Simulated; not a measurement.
Relaxed sheet of TaSeS (a trial structure of the 1T type):

```
CELL_PARAMETERS angstrom
3.40144 0.00000 0.00000
-1.70072 2.94574 0.00000
0.00000 0.00000 32.00000
ATOMIC_POSITIONS crystal
Ta 0.00000 0.00000 0.50217
S 0.33333 0.66667 0.54894
Se 0.66667 0.33333 0.44889
```

Computed with an electronic-structure code, DFT PBE+D3(BJ), scalar-relativistic, plane waves, PAW. Settings: cutoff 420 eV, Γ-centred mesh 15×15×1 on the computed 3-atom cell, Gaussian smearing of 0.10 eV; no spin polarisation. No periodic images along c.

Atoms relax at each strain; stress is positive in compression. Unstrained: gap none (metal or semimetal), thickness 3.202 Å.

Task: How does it respond to strain along x (y held) of -2, +2, +5 %?

Result:
| strain (%) | ΔE (meV/cell) | σxx (N/m) | σyy (N/m) | gap | thickness (Å) |
| --- | --- | --- | --- | --- | --- |
| -2 | 12.4 | 1.98 | 0.42 | none (metal or semimetal) | 3.231 |
| +2 | 11.9 | -1.79 | -0.39 | none (metal or semimetal) | 3.173 |
| +5 | 67.8 | -4.03 | -0.91 | none (metal or semimetal) | 3.128 |

Spin-orbit coupling is left out, which matters for the bands of heavy elements. Spin polarisation was left out, and a magnetic state may lie lower.

Wall time of the runs with 3 atoms in the input, where recorded: PBE+D3(BJ) cell relaxation, 1.9 min; PBE+D3(BJ) relaxation (3 runs), 3.1 to 3.9 min each. They ran on one thread (processor not recorded). This isn't a like-for-like benchmark. The program was a development build.
